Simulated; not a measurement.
A simulated pattern of a form of CoTe2. Kinematic powder pattern with Cu Kα radiation (1.5418 Å), neutral-atom form factors and the Lorentz–polarisation factor, no thermal motion; peaks from 8° to 90° over 1 % of the strongest.

```tsv
2θ (°)	d (Å)	I (%)
15.73	5.635	14
27.24	3.274	5.7
31.61	2.831	100
31.76	2.817	11
42.32	2.135	33
48.14	1.890	30
50.96	1.792	3.7
56.48	1.629	20
58.74	1.572	17
58.83	1.570	12
66.01	1.415	8.3
66.36	1.409	3.3
73.13	1.294	1.7
77.32	1.234	7.8
79.27	1.208	14
85.76	1.133	8.0
86.08	1.129	9.8
89.90	1.091	5.1
```

The cell is a computed one, relaxed with DFT PBE, scalar-relativistic, plane waves, PAW, from a structure search; it needn't be the ground state.

Task: Which cell and structure give it?

Result: Space group P-3m1 (No. 164), trigonal, a = 3.780 Å, c = 5.635 Å. Co is surrounded by 6 Te at 2.55 Å; Te is surrounded by 3 Co at 2.55 Å.

```cif
data_structure
_symmetry_space_group_name_H-M 'P-3m1'
_symmetry_Int_Tables_number 164
_cell_length_a 3.7801
_cell_length_b 3.7801
_cell_length_c 5.6350
_cell_angle_alpha 90.000
_cell_angle_beta 90.000
_cell_angle_gamma 120.000
_cell_volume 69.73
loop_
_atom_site_label
_atom_site_type_symbol
_atom_site_symmetry_multiplicity
_atom_site_Wyckoff_symbol
_atom_site_fract_x
_atom_site_fract_y
_atom_site_fract_z
_atom_site_occupancy
Co1 Co 1 a 0.00000 0.00000 0.00000 1
Te1 Te 2 d 0.33333 0.66667 0.23520 1
```

This is the computed cell; others can give like lines.

No dispersion correction is applied, so the spacing and binding between layers, chains or molecules are poorly described. These runs have no spin–orbit coupling, which can matter for Te.

Cost: one of the runs behind this, the PBE cell relaxation (3 atoms in its input), needed 2.7 min of wall time on one thread of Arm Neoverse N1, with a peak memory of 0.53 GiB. Command: `dft run input.yaml --threads 1 --pin off --max-ram 2560MiB --backend cpu --events-out ev --progress --plain --runs-dir out`. The host was shared, and the program was a development build.
